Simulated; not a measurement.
**Two states of In4Ni2SeS7**

```
CELL_PARAMETERS angstrom
-0.00247 5.31705 5.34197
5.30277 0.02925 5.31026
5.33756 5.32012 -0.00554
ATOMIC_POSITIONS crystal
In 0.62726 0.62893 0.62196
In 0.12889 0.60366 0.63458
In 0.62229 0.62205 0.12767
In 0.63224 0.12816 0.62232
Ni 0.97781 0.00894 0.00370
Ni 0.24781 0.26562 0.22854
S 0.36631 0.38700 0.38594
S 0.40854 0.87531 0.86253
Se 0.38795 0.38701 0.87105
S 0.85963 0.40751 0.87293
S 0.83595 0.40340 0.38806
S 0.87931 0.85196 0.87704
S 0.40959 0.82289 0.36978
S 0.87846 0.85026 0.40186
```

Single point with PBE, with U_eff = 2.94 eV on Ni d (all-electron-ortho-atomic projectors). Cutoff 420 eV, PAW datasets, 3×3×3 (shifted by 0, 0, 0.5 steps) k mesh, gaussian filling (width 0.017 eV). The cell carries a charge of +1 e on a uniform background.

State A: Ni5 up, Ni6 up (collinear spin). State B: Ni5 up, Ni6 down (collinear spin).

**Question.** Which state is lower, and how do they differ?

**Answer.** They are level within 1 meV an atom.

```tsv
state	free energy (meV/atom)	largest moment in a small sphere (μB)	net moment (μB/cell)	gap on mesh (eV)	pressure (GPa)	largest force (eV/Å)
A	0.6	1.53	4.12	metal	n/a	3.19
B	0.0	1.53	0.33	metal	n/a	3.20
```

Origin: a cell with a point defect, so it need not be a known compound. Caveats: another magnetic order, which this cell may not hold, can open a gap; the k mesh is coarse if the cell is a metal; atoms or cell far from equilibrium; charged cell with a uniform background.

Time and hardware: of two timed runs behind this (inputs of 14 atoms), the shorter took 61 s of wall time and the longer 1.7 min, on 2 threads (processor not recorded). The program was a development build.
